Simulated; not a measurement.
Method: DFT PBE, scalar-relativistic, plane waves, PAW. All cells share a 420 eV cutoff and Γ-centred k meshes spaced at most about 0.3 Å⁻¹ (about 0.25 or finer for metals, 2π included). No spin polarisation.

Temperature and zero-point effects are left out.

Question: Which of these relaxed structures of Mg₅ZnTe₆ is the lowest in energy?
A. Space group P-3m1 (No. 164), trigonal, a = 4.217 Å, c = 20.487 Å. Mg on a site of symmetry 3m has 6 Te at 2.99 Å, 1 Zn at 3.34 Å and 1 Mg at 3.45 Å; around Mg on a site of symmetry -3m lie 6 Te at 2.98 Å and 2 Mg at 3.45 Å; Zn is surrounded by 6 Te at 2.92 Å and 2 Mg at 3.34 Å; Te on its first site has 6 Mg at 2.98–2.99 Å; 3 more sites not described.
B. Space group C2 (No. 5), monoclinic, a = 7.241 Å, b = 4.333 Å, c = 20.586 Å, β = 94.4°. Mg on a site of symmetry 1 is surrounded by 6 Te at 2.84–3.08 Å, 1 Mg at 3.43 Å and 1 Zn at 3.68 Å; Mg on a site of symmetry 2 is surrounded by 6 Te at 2.97–3.01 Å and 2 Mg at 3.43 Å; Zn has 4 Te at 2.71–2.72 Å and 2 Mg at 3.68 Å; Te on its first site is surrounded by 6 Mg at 2.96–3.05 Å; 3 more sites not described.
C. Space group P-3m1 (No. 164), trigonal, a = 4.200 Å, c = 20.634 Å. Mg on a site of symmetry 3m has 6 Te at 2.98 Å; Mg on a second site of symmetry 3m is surrounded by 6 Te at 2.98–3.00 Å; around Zn lie 6 Te at 2.92 Å; Te on its first site is surrounded by 6 Mg at 2.98 Å; 3 more sites not described.

Answer: B. The next of these, A, lies 18 meV/atom higher. Counting Te atoms around Mg and Zn (those within 1.25 times the shortest such distance or 1.15 times the sum of covalent radii, 1.27 where that leaves under three): B has Mg 6, Zn 4; A has Mg 6, Zn 6; C has Mg 6, Zn 6. Origin: A and C, invented; B, invented, then shaken at random and relaxed again. Shaken at random and relaxed again, A falls into B, 18 meV/atom lower, so it is a saddle point or a shallow minimum.

The k mesh leaves some 4 meV/atom of noise in the energy of each metallic cell. These runs have no spin–orbit coupling, which can matter for Te. Cells without such a test can be saddle points. Some structure types and database cells were kept out of the candidates from the start, so a known form may be missing.
